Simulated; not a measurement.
# A two-dimensional sheet of GaN of the honeycomb type: a line through an energy map

One line of a two-coordinate grid on a two-dimensional sheet of GaN of the honeycomb type (2 atoms in the cell): lattice constant a of the sheet (both vectors scaled alike) is varied, at buckling: height of Ga1 above N2 = 0.714 Å.

Method: DFT r2SCAN, scalar-relativistic, plane waves, PAW.

28 further runs of the same task are left out: 28 set aside as unsound or not needed.

## (1) The system as given

Symmetry: P3m1, No. 156, trigonal system. The conventional cell has a = 3.004 Å, b = 3.004 Å, c = 28.000 Å, α = 90.00°, β = 90.00°, γ = 120.00°. Around Ga (site symmetry 3m) lie 3 N at 1.88 Å. Around N (site symmetry 3m) lie 3 Ga at 1.88 Å.

Structure file:

```cif
data_structure
_symmetry_space_group_name_H-M 'P 1'
_symmetry_Int_Tables_number 1
_cell_length_a 3.0040
_cell_length_b 3.0040
_cell_length_c 28.0000
_cell_angle_alpha 90.000
_cell_angle_beta 90.000
_cell_angle_gamma 120.000
_cell_volume 218.82
loop_
_atom_site_label
_atom_site_type_symbol
_atom_site_fract_x
_atom_site_fract_y
_atom_site_fract_z
_atom_site_occupancy
Ga1 Ga 0.33333 0.66667 0.51275 1
N1 N 0.66667 0.33333 0.48725 1
```

This is the geometry of the first run shown, built on a cell relaxed beforehand with the same method.

## (2) The scan

Atoms count from 1 in the order of the input.

The lattice constant and the buckling of a sheet are varied, nothing relaxed.

The axes are (1) lattice constant a of the sheet (both vectors scaled alike): 8 values from 2.943 to 3.372 Å; (2) buckling: height of Ga1 above N2: 8 values from 0.000 to 1.000 Å.

Nothing else is relaxed. Points are written as (first, second).

## (3) Point (3.004 Å, 0.714 Å)

Along c the cell is not periodic, so the sheet has no images above or below.

Input file input.yaml:

```yaml
crystal:
  lattice:
    - [3.004, 0.0, 0.0]
    - [-1.502, 2.601540313, 0.0]
    - [0.0, 0.0, 28.0]
  atoms:
    - { symbol: Ga, position: [0.3333333333, 0.6666666667, 0.51275] }
    - { symbol: "N", position: [0.6666666667, 0.3333333333, 0.48725] }
  periodic: [true, true, false]
basis:
  ecutwfc: 500
kpoints:
  mp_grid: { grid: [9, 9, 1] }
hamiltonian:
  xc: r2scan
scf:
  occupations: { method: gaussian, width: 0.02 }
output:
  forces: true
  stress: true
  eigenvalues: true
```

Launch:

```sh
$ dft run input.yaml --threads 1 --pin off --max-ram 3072MiB --backend cpu --events-out ev --progress --plain --runs-dir out
```

Standard output (excerpt; [...] marks lines left out):

```text
Warning: RAYON_NUM_THREADS=1 ignored (pool sized by the plan → 1); use --threads N
[...]
Pseudopotentials: kind: paw
Pseudopotential: Ga, paw, valence charge 13, recommended cutoff 500 eV (meta_gga), Ga.paw
Pseudopotential: N, paw, valence charge 5, recommended cutoff 500 eV (meta_gga), N.paw
Functional definition: r2SCAN
[...]
Crystal: 2 atoms, lattice volume = 218.821 Å³
Basis set: ecut = 500 eV, 5683 PW (Γ), exchange–correlation on 96×96×864 points (64 copies of the dense FFT grid, shifted against one another)
Bands: 13, of which v1, the nominal top of the filled ones, is band 9 counted from 1 (8 counted from 0)
Symmetry: 6 space group operations
Space group: P3m1 (ITA 156), of the structure as read, at distance tolerance 6.0e-5 Å
k-points: 12 of 81 (time reversal used)
[...]
SCF iter   1: F=—  HF=-4174.188085 eV  |F-HF|=—  |Δ(HF+E_count)|=         —  Δρ=6.52e-3  dr2=2.10e-1  dr2_τ=9.37e-2  ethr=1.77e-3  ⟨swp⟩=9.8  Hψ=1322  notcnv=0
[...]
SCF iter   8: F=-4174.182890 eV  HF=-4174.182890 eV  |F-HF|=4.04e-9  |Δ(HF+E_count)|=   6.79e-8  Δρ=2.48e-6  dr2=8.45e-9  dr2_τ=4.96e-10  ethr=5.56e-10  ⟨swp⟩=11.2  Hψ=1056  notcnv=0
[...]
SCF converged after 8 iterations
Free energy (F): -4174.182890 eV
[...]
E sigma→0 (E₀):  -4174.182890 eV
Fermi energy:    -4.564811 eV
[...]
--- Forces (eV/Å), atoms counted from 1 ---
  atom   1  Ga    -0.00000000    -0.00000000    -3.23225821
  atom   2  N      0.00000000     0.00000000     3.23217099
[...]
--- 2D stress c σ (N/m, compression-positive) ---
        6.704287       0.000000       0.000000
        0.000000       6.704287       0.000000
        0.000000       0.000000       0.000000
  P = ½ c Tr σ = 6.7043 N/m
--- Band table (eV; the first three rows and the last of 12) ---
  k-point 0: bands = ["-21.5672", "-19.3221", "-19.3221", "-19.0344", "-19.0344", "-18.8752", "-9.9384", "-4.9581", "-4.9581", "-4.1719", "-1.7636", "-1.1087", "0.0345"]
[...]
```

It took 14 s on 1 thread of Arm Neoverse V1, shared host; peak memory 0.85 GiB.

Read from this run: gap on the mesh 0.79 eV; ionisation potential 3.07 eV (top face), 6.85 eV (bottom face); electron affinity 2.28 eV (top face), 6.06 eV (bottom face).

## (4) Point (3.065 Å, 0.714 Å)

input.yaml, as its differences from that of step 3:

```diff
@@ -2,4 +2,4 @@
   lattice:
-    - [3.004, 0.0, 0.0]
-    - [-1.502, 2.601540313, 0.0]
+    - [3.065, 0.0, 0.0]
+    - [-1.5325, 2.6543678626, 0.0]
     - [0.0, 0.0, 28.0]
```

Launch:

```sh
$ dft run input.yaml --threads 1 --pin off --max-ram 3072MiB --backend cpu --events-out ev --progress --plain --runs-dir out
```

Standard output:

```text
[... 36 lines left out ...]
SCF 1 converged in 8 iterations: F = -4174.275555 eV  dr2 = 5.40e-9
SCF converged after 8 iterations
Free energy (F): -4174.275555 eV
Harris-Foulkes:  -4174.275555 eV  (|F-HF|=3.49e-9)
Internal energy: -4174.275555 eV  (E = F + TS)
E sigma→0 (E₀):  -4174.275555 eV
Fermi energy:    -4.641780 eV
--- Per-component energies (eV) ---
  E_band       = -279.411699
  E_kinetic    = 242.516505
  E_local      = -24943.089474  (includes V_loc(G=0)·N_el)
  E_nonlocal   = 474.675442
  E_hartree    = 12263.267835
  E_xc         = -120.223969
  E_vxc        = -142.150095  (∫ρ·V_xc dr)
  E_paw        = -2133.683506  (= ΣΔE_a)
  E_vpaw       = -446.295662  (= ΣTr[D̂ρ^β])
  E_aug_tail   = -0.000024  (compensation charges beyond the density's cutoff)
  E_vtau       = 8.395127  (kinetic-family band-sum trace: ∫τ·v_τ [+ j·A + Jᵃ·Aᵃ] dr)
  E_ewald      = 10042.944271
  E_core_change = -0.682634  (= ΣΔE_core)
  E_smearing   = -0.000000  (= −TS)
  E_closure    = 0.000000  (closes the sum)
  Σ components = -4174.275555   (vs F -4174.275555, Δ=0.00e0)
--- Forces (eV/Å), atoms counted from 1 ---
  atom   1  Ga     0.00000000    -0.00000000    -3.50676722
  atom   2  N      0.00000000     0.00000000     3.50670393
  max |Σ_I F_I| component: 6.33e-5 eV/Å
--- 2D stress c σ (N/m, compression-positive) ---
        2.702840      -0.000000       0.000000
       -0.000000       2.702840       0.000000
        0.000000       0.000000       0.000000
  P = ½ c Tr σ = 2.7028 N/m
--- Band table (eV; the first three rows and the last of 12) ---
  k-point 0: bands = ["-21.3167", "-19.3699", "-19.3699", "-19.1318", "-19.1318", "-18.9405", "-9.7874", "-5.1362", "-5.1362", "-4.1476", "-1.7292", "-1.0898", "0.0128"]
  k-point 1: bands = ["-21.2304", "-19.3757", "-19.3497", "-19.1472", "-19.1250", "-18.8449", "-9.5974", "-5.9932", "-5.3439", "-3.9213", "-1.4503", "-0.7975", "0.3398"]
  k-point 2: bands = ["-21.0460", "-19.3594", "-19.3111", "-19.1759", "-19.0936", "-18.5494", "-9.2383", "-7.4691", "-5.8354", "-3.5228", "-0.6706", "-0.0091", "1.1635"]
  k-point 11: bands = ["-20.8014", "-19.3463", "-19.2288", "-19.1909", "-19.0570", "-16.9705", "-10.6291", "-9.2635", "-6.1612", "-2.4674", "0.7608", "2.4824", "5.1781"]
```

Wall time 14 s (1 thread of Arm Neoverse V1, shared host); peak memory 0.85 GiB.

From the log: gap on the mesh 0.99 eV; ionisation potential 3.30 eV (top face), 6.97 eV (bottom face); electron affinity 2.31 eV (top face), 5.99 eV (bottom face).

## (5) Grid point (3.127 Å, 0.714 Å)

input.yaml, as its differences from that of step 4:

```diff
@@ -2,4 +2,4 @@
   lattice:
-    - [3.065, 0.0, 0.0]
-    - [-1.5325, 2.6543678626, 0.0]
+    - [3.127, 0.0, 0.0]
+    - [-1.5635, 2.7080614376, 0.0]
     - [0.0, 0.0, 28.0]
```

Launch:

```sh
$ dft run input.yaml --threads 1 --pin off --max-ram 3072MiB --backend cpu --events-out ev --progress --plain --runs-dir out
```

Standard output (excerpt; [...] marks lines left out):

```text
Warning: RAYON_NUM_THREADS=1 ignored (pool sized by the plan → 1); use --threads N
[...]
[... 4 set-up lines as earlier in the session ...]
[...]
Crystal: 2 atoms, lattice volume = 237.107 Å³
Basis set: ecut = 500 eV, 6007 PW (Γ), exchange–correlation on 96×96×864 points (64 copies of the dense FFT grid, shifted against one another)
Bands: 13, of which v1, the nominal top of the filled ones, is band 9 counted from 1 (8 counted from 0)
[... 1 set-up line as earlier in the session ...]
Space group: P3m1 (ITA 156), of the structure as read, at distance tolerance 6.2e-5 Å
k-points: 12 of 81 (time reversal used)
[...]
SCF iter   1: F=—  HF=-4174.290083 eV  |F-HF|=—  |Δ(HF+E_count)|=         —  Δρ=5.21e-3  dr2=1.14e-1  dr2_τ=6.23e-2  ethr=1.77e-3  ⟨swp⟩=9.5  Hψ=1260  notcnv=0
[...]
SCF iter   8: F=-4174.295923 eV  HF=-4174.295923 eV  |F-HF|=9.60e-9  |Δ(HF+E_count)|=   6.68e-9  Δρ=2.41e-6  dr2=2.67e-8  dr2_τ=6.03e-10  ethr=5.56e-10  ⟨swp⟩=10.7  Hψ=997  notcnv=0
[...]
SCF converged after 8 iterations
Free energy (F): -4174.295923 eV
[...]
E sigma→0 (E₀):  -4174.295923 eV
Fermi energy:    -4.715081 eV
[...]
--- Forces (eV/Å), atoms counted from 1 ---
  atom   1  Ga    -0.00000000    -0.00000000    -3.69231653
  atom   2  N      0.00000000     0.00000000     3.69219715
[...]
--- 2D stress c σ (N/m, compression-positive) ---
       -0.612370       0.000000       0.000000
        0.000000      -0.612370       0.000000
        0.000000       0.000000       0.000000
  P = ½ c Tr σ = -0.6124 N/m
--- Band table (eV; the first three rows and the last of 12) ---
  k-point 0: bands = ["-21.0861", "-19.4275", "-19.4275", "-19.2313", "-19.2313", "-19.0053", "-9.6453", "-5.2950", "-5.2950", "-4.1354", "-1.7026", "-1.0812", "-0.0325"]
[...]
```

Run time: 14 s. Hardware: 1 thread of Arm Neoverse V1, shared host; peak memory 0.84 GiB.

This gives gap on the mesh 1.16 eV; ionisation potential 3.51 eV (top face), 7.08 eV (bottom face); electron affinity 2.35 eV (top face), 5.92 eV (bottom face).

## (6) Point (3.249 Å, 0.714 Å)

input.yaml, as its differences from that of step 5:

```diff
@@ -2,4 +2,4 @@
   lattice:
-    - [3.127, 0.0, 0.0]
-    - [-1.5635, 2.7080614376, 0.0]
+    - [3.249, 0.0, 0.0]
+    - [-1.6245, 2.8137165369, 0.0]
     - [0.0, 0.0, 28.0]
```

Launch:

```sh
$ dft run input.yaml --threads 1 --pin off --max-ram 3072MiB --backend cpu --events-out ev --progress --plain --runs-dir out
```

Standard output:

```text
Warning: RAYON_NUM_THREADS=1 ignored (pool sized by the plan → 1); use --threads N
Engine: dft, aarch64-unknown-linux-gnu
[... 4 set-up lines as earlier in the session ...]
  parameter k0 = 0.174
  parameter k1 = 0.065
  parameter a1 = 4.9479
  exchange = r2scan_x(k0 = k0, k1 = k1, a1 = a1)
  correlation = r2scan_c
Crystal: 2 atoms, lattice volume = 255.969 Å³
Basis set: ecut = 500 eV, 6421 PW (Γ), exchange–correlation on 96×96×864 points (64 copies of the dense FFT grid, shifted against one another)
Bands: 13, of which v1, the nominal top of the filled ones, is band 9 counted from 1 (8 counted from 0)
[... 1 set-up line as earlier in the session ...]
Space group: P3m1 (ITA 156), of the structure as read, at distance tolerance 6.3e-5 Å
k-points: 12 of 81 (time reversal used)
Non-local potential: Ga, projectors of the file, l = 0: 2, l = 1: 2, l = 2: 3, l = 3: 1
Non-local potential: N, projectors of the file, l = 0: 2, l = 1: 2, l = 2: 1
PAW form: soft (Blöchl's): semilocal exchange-correlation on the pseudo side does not see the compensation charge
PAW frozen core: Ga, regenerated for the run's functional (the file was generated under x = pbe(κ = 0.804, μ = 0.2195149727645171), c = pbe(β = 0.06672455060314922))
PAW frozen core: N, regenerated for the run's functional (the file was generated under x = pbe(κ = 0.804, μ = 0.2195149727645171), c = pbe(β = 0.06672455060314922))
PAW one-centre angular grid: Ga, 590 points (default); XC on 160 Gauss nodes
PAW one-centre angular grid: N, 302 points (default); XC on 160 Gauss nodes
Initial density: superposition of atomic densities (neutral atoms: chi_scale 0, normalization atom), corrected by the library's trained network
Initial wavefunctions: pseudopotential atomic-orbital guess
Functional: x = r2scan, c = r2scan; τ floored in thin density (d = 2e-4 eV/Å³)
SCF iter   1: F=—  HF=-4174.153627 eV  |F-HF|=—  |Δ(HF+E_count)|=         —  Δρ=4.28e-3  dr2=6.23e-2  dr2_τ=4.10e-2  ethr=1.77e-3  ⟨swp⟩=9.6  Hψ=1211  notcnv=0
preconditioner: auto → none  [insulator: Δε(μ)=1.521 eV  Ē_g=15.742 eV  σ=0.020 eV  W_gap=1.00  n_scr=14 (ndim 8)  ℏωp=9.8 eV  f_vac=0.835  D(μ)=0.00/eV (n_scr^D=0)  ε∞_Penn≈1.4]
SCF iter   2: F=—  HF=-4174.183924 eV  |F-HF|=—  |Δ(HF+E_count)|=   3.03e-2  Δρ=4.84e-3  dr2=1.78e-1  dr2_τ=5.06e-3  ethr=3.46e-4  ⟨swp⟩=3.7  Hψ=469  notcnv=0  recentre
SCF iter   3: F=—  HF=-4174.160332 eV  |F-HF|=—  |Δ(HF+E_count)|=   2.36e-2  Δρ=2.23e-3  dr2=1.75e-2  dr2_τ=3.86e-4  ethr=3.46e-4  ⟨swp⟩=4.4  Hψ=424  notcnv=0
SCF iter   4: F=—  HF=-4174.161353 eV  |F-HF|=—  |Δ(HF+E_count)|=   1.02e-3  Δρ=7.22e-4  dr2=5.78e-4  dr2_τ=2.22e-5  ethr=9.73e-5  ⟨swp⟩=4.2  Hψ=372  notcnv=0
SCF iter   5: F=—  HF=-4174.162451 eV  |F-HF|=—  |Δ(HF+E_count)|=   1.10e-3  Δρ=1.51e-4  dr2=3.42e-5  dr2_τ=2.60e-6  ethr=3.21e-6  ⟨swp⟩=4.7  Hψ=454  notcnv=0
SCF iter   6: F=—  HF=-4174.162474 eV  |F-HF|=—  |Δ(HF+E_count)|=   2.30e-5  Δρ=4.20e-5  dr2=3.20e-6  dr2_τ=1.03e-7  ethr=1.90e-7  ⟨swp⟩=2.1  Hψ=325  notcnv=0
SCF iter   7: F=—  HF=-4174.162475 eV  |F-HF|=—  |Δ(HF+E_count)|=   9.82e-7  Δρ=1.18e-5  dr2=4.73e-7  dr2_τ=2.99e-8  ethr=1.78e-8  ⟨swp⟩=2.8  Hψ=303  notcnv=0
SCF iter   8: F=-4174.162475 eV  HF=-4174.162475 eV  |F-HF|=5.62e-8  |Δ(HF+E_count)|=   1.10e-7  Δρ=2.91e-6  dr2=6.21e-8  dr2_τ=5.79e-10  ethr=5.56e-10  ⟨swp⟩=10.5  Hψ=980  notcnv=0
SCF 1 converged in 8 iterations: F = -4174.162475 eV  dr2 = 6.21e-8
SCF converged after 8 iterations
Free energy (F): -4174.162475 eV
Harris-Foulkes:  -4174.162475 eV  (|F-HF|=5.62e-8)
Internal energy: -4174.162475 eV  (E = F + TS)
E sigma→0 (E₀):  -4174.162475 eV
Fermi energy:    -4.851899 eV
--- Per-component energies (eV) ---
  E_band       = -281.034168
  E_kinetic    = 237.612356
  E_local      = -22486.885292  (includes V_loc(G=0)·N_el)
  E_nonlocal   = 474.361064
  E_hartree    = 11036.140178
  E_xc         = -118.308078
  E_vxc        = -139.536817  (∫ρ·V_xc dr)
  E_paw        = -2133.991880  (= ΣΔE_a)
  E_vpaw       = -447.212798  (= ΣTr[D̂ρ^β])
  E_aug_tail   = -0.000028  (compensation charges beyond the density's cutoff)
  E_vtau       = 8.340770  (kinetic-family band-sum trace: ∫τ·v_τ [+ j·A + Jᵃ·Aᵃ] dr)
  E_ewald      = 8817.591840
  E_core_change = -0.682634  (= ΣΔE_core)
  E_smearing   = -0.000000  (= −TS)
  E_closure    = 0.000000  (closes the sum)
  Σ components = -4174.162475   (vs F -4174.162475, Δ=0.00e0)
--- Forces (eV/Å), atoms counted from 1 ---
  atom   1  Ga     0.00000000    -0.00000000    -3.84129146
  atom   2  N      0.00000000     0.00000000     3.84122153
  max |Σ_I F_I| component: 6.99e-5 eV/Å
--- 2D stress c σ (N/m, compression-positive) ---
       -5.353226       0.000000       0.000000
        0.000000      -5.353226       0.000000
        0.000000       0.000000       0.000000
  P = ½ c Tr σ = -5.3532 N/m
--- Band table (eV; the first three rows and the last of 12) ---
  k-point 0: bands = ["-20.7068", "-19.5589", "-19.5589", "-19.4215", "-19.4215", "-19.1100", "-9.3986", "-5.5486", "-5.5486", "-4.1554", "-1.6981 (-1.7223°)", "-1.0976", "-0.1663"]
  k-point 1: bands = ["-20.6643", "-19.5755", "-19.5508", "-19.4287", "-19.4122", "-18.9970", "-9.2780", "-6.3048", "-5.7203", "-3.9154", "-1.3985 (-1.4475°)", "-0.7951", "0.1749"]
  k-point 2: bands = ["-20.5868", "-19.5860", "-19.5382", "-19.4454", "-19.3800", "-18.6734", "-9.2052", "-7.3851", "-6.1265", "-3.5701", "-0.6722 (-0.7361°)", "-0.0464", "0.9659"]
  k-point 11: bands = ["-20.5125", "-19.5694", "-19.5318", "-19.4597", "-19.3379", "-17.4169", "-10.5097", "-8.9028", "-6.1527", "-2.9375", "0.4765", "2.0407", "4.3385"]
  ° read free of the cell's end (the report's vacuum.weakly_bound_levels)
```

Run time: 16 s. Hardware: 1 thread of Arm Neoverse V1, shared host; peak memory 0.86 GiB.

From the log: gap on the mesh 1.39 eV; ionisation potential 3.88 eV (top face), 7.22 eV (bottom face); electron affinity 2.48 eV (top face), 5.83 eV (bottom face).

## (7) Grid point (3.311 Å, 0.714 Å)

input.yaml, as its differences from that of step 6:

```diff
@@ -2,4 +2,4 @@
   lattice:
-    - [3.249, 0.0, 0.0]
-    - [-1.6245, 2.8137165369, 0.0]
+    - [3.311, 0.0, 0.0]
+    - [-1.6555, 2.8674101119, 0.0]
     - [0.0, 0.0, 28.0]
```

Launch:

```sh
$ dft run input.yaml --threads 1 --pin off --max-ram 3072MiB --backend cpu --events-out ev --progress --plain --runs-dir out
```

Standard output:

```text
[... 36 lines left out ...]
SCF 1 converged in 8 iterations: F = -4174.025448 eV  dr2 = 1.69e-9
SCF converged after 8 iterations
Free energy (F): -4174.025448 eV
Harris-Foulkes:  -4174.025448 eV  (|F-HF|=7.32e-9)
Internal energy: -4174.025448 eV  (E = F + TS)
E sigma→0 (E₀):  -4174.025448 eV
Fermi energy:    -4.921170 eV
--- Per-component energies (eV) ---
  E_band       = -281.547551
  E_kinetic    = 236.222186
  E_local      = -21752.618825  (includes V_loc(G=0)·N_el)
  E_nonlocal   = 474.259665
  E_hartree    = 10669.177265
  E_xc         = -117.756075
  E_vxc        = -138.791324  (∫ρ·V_xc dr)
  E_paw        = -2133.986678  (= ΣΔE_a)
  E_vpaw       = -447.309383  (= ΣTr[D̂ρ^β])
  E_aug_tail   = -0.000028  (compensation charges beyond the density's cutoff)
  E_vtau       = 8.334393  (kinetic-family band-sum trace: ∫τ·v_τ [+ j·A + Jᵃ·Aᵃ] dr)
  E_ewald      = 8451.359676
  E_core_change = -0.682634  (= ΣΔE_core)
  E_smearing   = -0.000000  (= −TS)
  E_closure    = 0.000000  (closes the sum)
  Σ components = -4174.025448   (vs F -4174.025448, Δ=0.00e0)
--- Forces (eV/Å), atoms counted from 1 ---
  atom   1  Ga    -0.00000000     0.00000000    -3.83241540
  atom   2  N      0.00000000    -0.00000000     3.83239018
  max |Σ_I F_I| component: 2.52e-5 eV/Å
--- 2D stress c σ (N/m, compression-positive) ---
       -7.036278       0.000000       0.000000
        0.000000      -7.036278       0.000000
        0.000000       0.000000       0.000000
  P = ½ c Tr σ = -7.0363 N/m
--- Band table (eV; the first three rows and the last of 12) ---
  k-point 0: bands = ["-20.5563", "-19.6320", "-19.6320", "-19.5130", "-19.5130", "-19.1422", "-9.2898", "-5.6512", "-5.6512", "-4.1913", "-1.7349 (-1.7445°)", "-1.1126", "-0.2258"]
  k-point 1: bands = ["-20.5272", "-19.6503", "-19.6269", "-19.5200", "-19.5032", "-19.0237", "-9.1937", "-6.3719", "-5.8123", "-3.9373", "-1.4109 (-1.4362°)", "-0.8157", "0.0907"]
  k-point 2: bands = ["-20.4791", "-19.6664", "-19.6197", "-19.5354", "-19.4719", "-18.6956", "-9.2062", "-7.3295", "-6.1935", "-3.6010", "-0.6853 (-0.7286°)", "-0.0761", "0.8284"]
  k-point 11: bands = ["-20.4451", "-19.6487", "-19.6288", "-19.5497", "-19.4315", "-17.5329", "-10.4677", "-8.7820", "-6.1402", "-3.0746", "0.3936", "1.8997", "3.9139"]
  ° read free of the cell's end (the report's vacuum.weakly_bound_levels)
```

Run time: 17 s. Hardware: 1 thread of Arm Neoverse V1, shared host; peak memory 0.91 GiB.

This gives gap on the mesh 1.46 eV; ionisation potential 4.04 eV (top face), 7.27 eV (bottom face); electron affinity 2.58 eV (top face), 5.81 eV (bottom face).

## (8) Grid point (3.372 Å, 0.714 Å)

input.yaml, as its differences from that of step 7:

```diff
@@ -2,4 +2,4 @@
   lattice:
-    - [3.311, 0.0, 0.0]
-    - [-1.6555, 2.8674101119, 0.0]
+    - [3.372, 0.0, 0.0]
+    - [-1.686, 2.9202376616, 0.0]
     - [0.0, 0.0, 28.0]
```

Launch:

```sh
$ dft run input.yaml --threads 1 --pin off --max-ram 3072MiB --backend cpu --events-out ev --progress --plain --runs-dir out
```

Standard output (excerpt; [...] marks lines left out):

```text
[...]
SCF converged after 8 iterations
Free energy (F): -4173.855674 eV
[...]
E sigma→0 (E₀):  -4173.855674 eV
Fermi energy:    -4.990705 eV
[...]
--- Forces (eV/Å), atoms counted from 1 ---
  atom   1  Ga     0.00000000     0.00000000    -3.78191183
  atom   2  N     -0.00000000    -0.00000000     3.78185255
[...]
--- 2D stress c σ (N/m, compression-positive) ---
       -8.311345      -0.000000       0.000000
       -0.000000      -8.311345      -0.000000
        0.000000       0.000000       0.000000
  P = ½ c Tr σ = -8.3113 N/m
--- Band table (eV; the first three rows and the last of 12) ---
  k-point 0: bands = ["-20.4390", "-19.7049", "-19.7049", "-19.5972", "-19.5972", "-19.1527", "-9.1935", "-5.7369", "-5.7369", "-4.2447", "-1.7984 (-1.8018°)", "-1.1185", "-0.2630"]
[...]
  ° read free of the cell's end (the report's vacuum.weakly_bound_levels)
```

Wall time 17 s (1 thread of Arm Neoverse V1, shared host); peak memory 0.91 GiB.

From the log: gap on the mesh 1.49 eV; ionisation potential 4.18 eV (top face), 7.30 eV (bottom face); electron affinity 2.69 eV (top face), 5.80 eV (bottom face).

## (9) What came out

| lattice constant a of the sheet (both vectors scaled alike) (Å) | step | energy (meV/atom) | slope (meV/atom per Å) | band gap on the k-mesh (eV) |
| --- | --- | --- | --- | --- |
| 2.943 | – | 145 | −1841 | 0.55 |
| 3.004 | 3 | 57 | −1089 | 0.79 |
| 3.065 | 4 | 10 | −448 | 0.99 |
| 3.127 | 5 | 0 | 104 | 1.16 |
| 3.188 | – | 21 | 559 | 1.29 |
| 3.249 | 6 | 67 | 940 | 1.39 |
| 3.311 | 7 | 135 | 1259 | 1.46 |
| 3.372 | 8 | 220 | 1515 | 1.49 |

Energies count from the lowest point of the line. Rows without a step come from runs not printed here or follow by symmetry. Slopes come from the forces (and the stress, where the cell changes), not from differences of energies.

**Reading.** Along the line the energy is lowest at 3.127 Å. Energies and slopes round the minimum, fitted together, put the minimum at 3.1145 Å, with a curvature of about 8400 meV/atom per Å². The highest point computed, at 3.372 Å, lies 220 meV/atom above the lowest. This is one cut through a surface in two coordinates; the map's lowest point lies off it. The gap on the mesh closes on part of the grid.

The gaps are Kohn-Sham values of a semilocal functional, not quasiparticle or optical gaps. Such gaps usually fall short of the measured ones.
